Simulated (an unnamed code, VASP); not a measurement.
# AlAs: VASP beside the unnamed code

Wanted: the spread between two codes on one cell, functional and k mesh. Of the first pair: The structure shown is the start of the unnamed-code relaxation below; VASP solves that cell, so the two are compared at the walk's first step.

Main program and level: unnamed code; plane waves, with VASP 6.6.1 beside it; PBEsol.

## 1. Set-up

The cell holds 22 atoms: 11 As and 11 Al. Its edges and angles: a = 4.003 Å, b = 5.661 Å, c = 34.315 Å, α = 90.0°, β = 90.0°, γ = 90.0°. It derives from AlAs. As first built, before any earlier steps moved the atoms or strained the cell (in the runner's words): stoichiometric True; symmetric True; series ['110 AlAs', 11, 'atomic planes']. Vacuum lies along c.

## 2. The unnamed code: relaxation, PBEsol

The unnamed code runs on its PAW soft_1 files.

The two programs are compared at the cell with which this relaxation starts, whose forces are those of its first step.

Input file input.yaml:

```yaml
crystal:
  lattice:
    - [4.0029314883, 0.0, 0.0]
    - [0.0, 5.661, 0.0]
    - [0.0, 0.0, 34.3146574415]
  atoms:
    - { symbol: As, position: [0.5, 0.25, 0.79600554] }
    - { symbol: Al, position: [0.0, 0.0, 0.784348714] }
    - { symbol: Al, position: [0.5, 0.5, 0.733307384] }
    - { symbol: As, position: [0.0, 0.75, 0.733307384] }
    - { symbol: Al, position: [0.0, 0.0, 0.674980538] }
    - { symbol: As, position: [0.5, 0.25, 0.674980538] }
    - { symbol: Al, position: [0.5, 0.5, 0.616653692] }
    - { symbol: As, position: [0.0, 0.75, 0.616653692] }
    - { symbol: Al, position: [0.0, 0.0, 0.558326846] }
    - { symbol: As, position: [0.5, 0.25, 0.558326846] }
    - { symbol: Al, position: [0.5, 0.5, 0.5] }
    - { symbol: As, position: [0.0, 0.75, 0.5] }
    - { symbol: Al, position: [0.0, 0.0, 0.441673154] }
    - { symbol: As, position: [0.5, 0.25, 0.441673154] }
    - { symbol: Al, position: [0.5, 0.5, 0.383346308] }
    - { symbol: As, position: [0.0, 0.75, 0.383346308] }
    - { symbol: Al, position: [0.0, 0.0, 0.325019462] }
    - { symbol: As, position: [0.5, 0.25, 0.325019462] }
    - { symbol: Al, position: [0.5, 0.5, 0.266692616] }
    - { symbol: As, position: [0.0, 0.75, 0.266692616] }
    - { symbol: Al, position: [0.0, 0.0, 0.215651286] }
    - { symbol: As, position: [0.5, 0.25, 0.20399446] }
kpoints:
  mp_grid: { grid: [6, 4, 1] }
scf:
  occupations: { method: fermi_dirac, width: 0.02 }
  n_extra_bands: 17
hamiltonian:
  xc: pbesol
  pseudopotentials: { kind: paw, paw: { folder: soft_1 }, xc_functional: pbe }
output:
  forces: true
  write_potential: true
  volumetric_format: []
relax:
  f_tol: 0.03
  max_steps: 45
  constraints: [{ sites: [6, 7, 8, 9, 10, 11, 12, 13, 14, 15] }]
```

Run with:

```
$ dft run input.yaml --threads 4 --pin off --max-ram 11264MiB --backend cpu --events-out ev --progress --plain --runs-dir out
```

Numbers of over 12 decimals in the logs are rounded to 6 here.

What it wrote:

```text
scf.n_extra_bands = 17 over 99 filled bands (N_el = 198.0): the run solves 116 bands
Engine: dft, x86_64-unknown-linux-gnu
Pseudopotentials: kind: paw
Pseudopotential: As, paw, valence charge 15, recommended cutoff 420 eV (normal), soft_1/As.paw
Pseudopotential: Al, paw, valence charge 3, recommended cutoff 420 eV (normal), soft_1/Al.paw
Functional definition: PBEsol
  exchange = pbesol_x
  correlation = pbesol_c
Crystal: 22 atoms, lattice volume = 777.591 Å³
Basis set: ecut = 420 eV, 15301 PW (Γ), exchange–correlation on 54×80×480 points (8 copies of the dense FFT grid, shifted against one another)
Bands: 116, of which v1, the nominal top of the filled ones, is band 99 counted from 1 (98 counted from 0)
Symmetry: 4 space group operations
Space group: Pmm2 (ITA 25), of the structure as read, at distance tolerance 9.2e-5 Å
k-points: 12 of 24 (time reversal used)
Non-local potential: As, projectors of the file, l = 0: 2, l = 1: 2, l = 2: 3, l = 3: 1
Non-local potential: Al, projectors of the file, l = 0: 2, l = 1: 2, l = 2: 1
PAW form: soft (Blöchl's): semilocal exchange-correlation on the pseudo side does not see the compensation charge
PAW frozen core: As, regenerated for the run's functional, and the local potential with it (the file was generated under x = pbe(κ = 0.804, μ = 0.219515), c = pbe(β = 0.066725))
PAW frozen core: Al, regenerated for the run's functional, and the local potential with it (the file was generated under x = pbe(κ = 0.804, μ = 0.219515), c = pbe(β = 0.066725))
PAW one-centre angular grid: As, 590 points (default); XC on 64 Gauss nodes
PAW one-centre angular grid: Al, 110 points (default); XC on 64 Gauss nodes
Initial density: superposition of atomic densities (neutral atoms: chi_scale 0, normalization atom)
Initial wavefunctions: pseudopotential atomic-orbital guess
Functional: x = pbesol(κ = 0.804, μ = 0.123457), c = pbesol(β = 0.046)
SCF iter   1: F=—  HF=-58723.316080 eV  |F-HF|=—  |Δ(HF+E_count)|=         —  Δρ=3.18e-2  dr2=1.21e1  ethr=3.10e-3  ⟨swp⟩=7.2  Hψ=5629  notcnv=0  defer=2
preconditioner: auto → Resta (q_TF=auto, 2.172 Å⁻¹)  ε∞=3.4  [insulator: Δε(μ)=1.869 eV  Ē_g=8.141 eV  σ=0.020 eV  W_gap=1.00  n_scr=142 (ndim 8)  ℏωp=12.5 eV  f_vac=0.324  D(μ)=0.00/eV (n_scr^D=0)  ε∞_Penn≈3.4  vacuum switching on, ρ_ref=4.8e-3 e/Å³]
SCF iter   2: F=—  HF=-58720.392776 eV  |F-HF|=—  |Δ(HF+E_count)|=    2.92e0  Δρ=1.67e-2  dr2=2.81e0  ethr=3.10e-3  ⟨swp⟩=3.0  Hψ=2143  notcnv=0  defer=129
SCF iter   3: F=—  HF=-58719.619566 eV  |F-HF|=—  |Δ(HF+E_count)|=   7.73e-1  Δρ=3.03e-3  dr2=1.27e-1  ethr=1.42e-3  ⟨swp⟩=4.0  Hψ=2584  notcnv=0  defer=129
SCF iter   4: F=—  HF=-58719.574560 eV  |F-HF|=—  |Δ(HF+E_count)|=   4.50e-2  Δρ=1.34e-3  dr2=2.90e-2  ethr=6.40e-5  ⟨swp⟩=3.7  Hψ=2620  notcnv=0  defer=129
SCF iter   5: F=—  HF=-58719.580946 eV  |F-HF|=—  |Δ(HF+E_count)|=   6.39e-3  Δρ=5.22e-4  dr2=1.76e-2  ethr=1.47e-5  ⟨swp⟩=3.2  Hψ=1836  notcnv=0  defer=127
SCF iter   6: F=—  HF=-58719.580402 eV  |F-HF|=—  |Δ(HF+E_count)|=   5.45e-4  Δρ=2.29e-4  dr2=7.23e-4  ethr=8.87e-6  ⟨swp⟩=2.6  Hψ=1599  notcnv=0  defer=127
SCF iter   7: F=—  HF=-58719.581090 eV  |F-HF|=—  |Δ(HF+E_count)|=   6.88e-4  Δρ=6.92e-5  dr2=1.04e-4  ethr=3.65e-7  ⟨swp⟩=2.0  Hψ=1900  notcnv=0  defer=127
SCF iter   8: F=-58719.581117 eV  HF=-58719.581131 eV  |F-HF|=1.37e-5  |Δ(HF+E_count)|=   4.09e-5  Δρ=2.65e-5  dr2=2.16e-5  ethr=1.14e-8  ⟨swp⟩=10.0  Hψ=11560  notcnv=0
SCF 1 converged in 8 iterations: F = -58719.581117 eV  dr2 = 2.16e-5
  greatest PAW one-centre occupation: 0.999 electrons in one spin orbital (limit 2), on the As atom at site 21 (counted from 0), in its partial waves of l = 2
relax step   1: F+E_penalty+E_count = -58719.58111680 eV  Δ(F+E_penalty+E_count) = +0.000e0 eV  max|allowed force component| = 2.482e0 eV/Å  Δτ_max = 0.0000 Å  (8 SCF iters, dr2 threshold 2.25e-5 eV, accepted)
Initial density: handed on by an earlier stage of this run
Initial wavefunctions: those handed on with the density
iter 1 solved again at ethr=8.79e-5 eV; its pass at ethr=3.10e-3 eV (dr2=1.74e-1 eV) is discarded
SCF iter   1: F=—  HF=-58720.441825 eV  |F-HF|=—  |Δ(HF+E_count)|=         —  Δρ=3.31e-3  dr2=1.76e-1  ethr=8.79e-5  ⟨swp⟩=2.1  Hψ=4471  notcnv=0  defer=128
preconditioner: auto → Resta (q_TF=auto, 2.172 Å⁻¹)  ε∞=3.6  [insulator: Δε(μ)=1.169 eV  Ē_g=7.797 eV  σ=0.020 eV  W_gap=1.00  n_scr=142 (ndim 8)  ℏωp=12.5 eV  f_vac=0.337  D(μ)=0.00/eV (n_scr^D=0)  ε∞_Penn≈3.6  vacuum switching on, ρ_ref=4.4e-3 e/Å³]
SCF iter   2: F=—  HF=-58720.423293 eV  |F-HF|=—  |Δ(HF+E_count)|=   1.85e-2  Δρ=1.83e-3  dr2=4.31e-2  ethr=8.79e-5  ⟨swp⟩=3.4  Hψ=1747  notcnv=0  defer=128
SCF iter   3: F=—  HF=-58720.423529 eV  |F-HF|=—  |Δ(HF+E_count)|=   2.36e-4  Δρ=8.08e-4  dr2=1.23e-2  ethr=2.18e-5  ⟨swp⟩=2.3  Hψ=1938  notcnv=0  defer=125
[...]
SCF converged after 6 iterations
Free energy (F): -58720.630912 eV
Harris-Foulkes:  -58720.630912 eV  (|F-HF|=2.77e-8)
Internal energy: -58720.630912 eV  (E = F + TS)
E sigma→0 (E₀):  -58720.630912 eV
Fermi energy:    2.387064 eV
--- Per-component energies (eV) ---
  E_band       = -3795.870150
  E_kinetic    = 1322.473203
  E_local      = -139525.918868  (includes V_loc(G=0)·N_el)
  E_nonlocal   = -4199.623888
  E_hartree    = 70511.419895
  E_xc         = -1177.703548
  E_vxc        = -1129.327724  (∫ρ·V_xc dr)
  E_paw        = -26707.969232  (= ΣΔE_a)
  E_vpaw       = -1286.354964  (= ΣTr[D̂ρ^β])
  E_aug_tail   = -0.000081  (compensation charges beyond the density's cutoff)
  E_ewald      = 41045.850345
  E_core_change = 10.841262  (= ΣΔE_core)
  E_smearing   = -0.000000  (= −TS)
  E_closure    = -0.000000  (closes the sum)
  Σ components = -58720.630912   (vs F -58720.630912, Δ=0.00e0)
--- Forces (eV/Å), atoms counted from 1 ---
  atom   1  As     0.00000000    -0.00349014     0.00065981
  atom   2  Al     0.00000000    -0.00518143    -0.00455147
  atom   3  Al     0.00000000     0.00965487     0.00834620
  atom   4  As     0.00000000    -0.00031115     0.00477634
  atom   5  Al     0.00000000     0.00288932    -0.00759165
  atom   6  As     0.00000000    -0.00591354    -0.00553414
  atom   7  Al    -0.00000000    -0.01742813     0.10271389
  atom   8  As     0.00000000     0.02286927    -0.04258668
  atom   9  Al     0.00000000    -0.00589508     0.00855683
  atom  10  As     0.00000000    -0.00242583     0.00659547
  atom  11  Al     0.00000000     0.01103376     0.00000000
  atom  12  As     0.00000000    -0.00063160     0.00000000
  atom  13  Al     0.00000000    -0.00589508    -0.00855683
  atom  14  As     0.00000000    -0.00242583    -0.00659547
  atom  15  Al    -0.00000000    -0.01742813    -0.10271389
  atom  16  As     0.00000000     0.02286927     0.04258668
  atom  17  Al     0.00000000     0.00288932     0.00759165
  atom  18  As     0.00000000    -0.00591354     0.00553414
  atom  19  Al     0.00000000     0.00965487    -0.00834620
  atom  20  As     0.00000000    -0.00031115    -0.00477634
  atom  21  Al     0.00000000    -0.00518143     0.00455147
  atom  22  As     0.00000000    -0.00349014    -0.00065981
  max |Σ_I F_I| component: 6.15e-5 eV/Å
--- Band table (eV; the first three rows and the last of 12) ---
  k-point 0: bands = [... 95 lower, 1.8181, 1.8385, 1.9304, 1.9532, 3.3764, 3.5970, 3.8050, 3.9798, ... 13 higher]
  k-point 1: bands = [... 95 lower, 1.5264, 1.5288, 1.5996, 1.6533, 3.6756, 3.8740, 4.1667, 4.3888, ... 13 higher]
  k-point 2: bands = [... 95 lower, 1.2072, 1.2185, 1.4106, 1.4419, 3.9231, 4.0449, 4.1393, 4.3791, ... 13 higher]
  k-point 11: bands = [... 95 lower, 1.0146, 1.1031, 1.4003, 1.4599, 3.7229, 3.9208, 4.3166, 4.7632, ... 13 higher]
--- Relaxed structure (5 steps of the walk, 5 accepted, 0 SCFs on fresh bases) ---
  F+E_penalty+E_count = -58720.63091247 eV   max|allowed force component| = 9.655e-3 eV/Å
  atoms:
    - { symbol: As, position: [0.5, 0.282858, 0.799049] }
    - { symbol: Al, position: [0, 0.078894, 0.777809] }
    - { symbol: Al, position: [0.5, 0.495307, 0.736492] }
    - { symbol: As, position: [0.0, 0.747285, 0.733213] }
    - { symbol: Al, position: [0, 0.00150642, 0.674742] }
    - { symbol: As, position: [0.5, 0.254902, 0.675952] }
    - { symbol: Al, position: [0.5, 0.500000, 0.616653692] }
    - { symbol: As, position: [0.0, 0.750000, 0.616653692] }
    - { symbol: Al, position: [0.0, 0.0, 0.558326846] }
    - { symbol: As, position: [0.5, 0.250000, 0.558326846] }
    - { symbol: Al, position: [0.5, 0.500000, 0.500000] }
    - { symbol: As, position: [0.0, 0.750000, 0.500000] }
    - { symbol: Al, position: [0.0, 0.0, 0.441673] }
    - { symbol: As, position: [0.5, 0.250000, 0.441673] }
    - { symbol: Al, position: [0.5, 0.500000, 0.383346308] }
    - { symbol: As, position: [0.0, 0.750000, 0.383346308] }
    - { symbol: Al, position: [0, 0.00150642, 0.325258] }
    - { symbol: As, position: [0.5, 0.254902, 0.324048] }
    - { symbol: Al, position: [0.5, 0.495307, 0.263508] }
    - { symbol: As, position: [0.0, 0.747285, 0.266787] }
    - { symbol: Al, position: [0, 0.078894, 0.222191] }
    - { symbol: As, position: [0.5, 0.282858, 0.200951] }
```

The job ended after 96 s (4 threads of Intel Xeon 6975P-C (Granite Rapids), shared host; peak memory 2.2 GiB).

In the SCF lines HF is the Harris–Foulkes energy and dr2 the Hartree energy of the density residual, in eV; the loop may stop once dr2 is under the threshold and the program's other checks hold. Hψ counts applications of the Hamiltonian.

(Continued in part 2 of 3.)

[Lines on the potential files, build, host, timing and source positions are cut from VASP's logs without a mark.]

[Logs are printed without paths, hosts, clocks, repeated set-up lines and the standing remarks that a program may print on its own settings, such as how far it seeks lower states.]

[Hosts, paths, dates, database ids (printed as entryN), source tags and the programs' standing remarks are cut or masked in the printed files.]

[VASP runs that did not converge can be left out without a line of their own.]
